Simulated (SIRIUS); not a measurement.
The system is AgAu.

```
CELL_PARAMETERS angstrom
3.05738 0.00000 0.00000
0.00000 3.05738 0.00000
0.00000 0.00000 4.29529
ATOMIC_POSITIONS crystal
Ag 0.00000 0.00000 0.00000
Au 0.50000 0.50000 0.50000
```

The cell was built by a generator and needn't be a form met in nature.

Program: SIRIUS 7.12.0. Alike in all runs: task single point; potentials or basis PseudoDojo 0.4.1 PBE standard (scalar relativistic); no spin polarisation; cell as given; k mesh 5 × 5 × 3; cutoff (eV) 1127; smearing fermi-dirac 0.05 eV; the mesh is coarse, so values aren't converged.

**Question.** Order these runs on this cell by their pressure, lowest first.
A. level RPBE; libxc names ["XC_GGA_X_RPBE", "XC_GGA_C_PBE"]
B. level PBE; libxc names ["XC_GGA_X_PBE", "XC_GGA_C_PBE"]
C. level AM05; libxc names ["XC_GGA_X_AM05", "XC_GGA_C_AM05"]
D. level BLYP; libxc names ["XC_GGA_X_B88", "XC_GGA_C_LYP"]
E. level LDA; libxc names ["XC_LDA_X", "XC_LDA_C_PW"]

**Answer.** E (-19.2 GPa), C (-15.3 GPa), B (-9.8 GPa), A (-6.4 GPa), D (-3.2 GPa).

Caveats: all runs use coarse meshes; the potentials were made for another functional, which shifts forces and pressure (some runs).

Wall time of the runs with 2 atoms in the input: BLYP single point, 34 s; AM05 single point, 37 s; RPBE single point, 42 s; PBE single point, 44 s; LDA single point, 48 s. They ran on one thread of AMD EPYC 7571. This isn't a like-for-like benchmark. The hosts were shared with other jobs, which can slow a run.
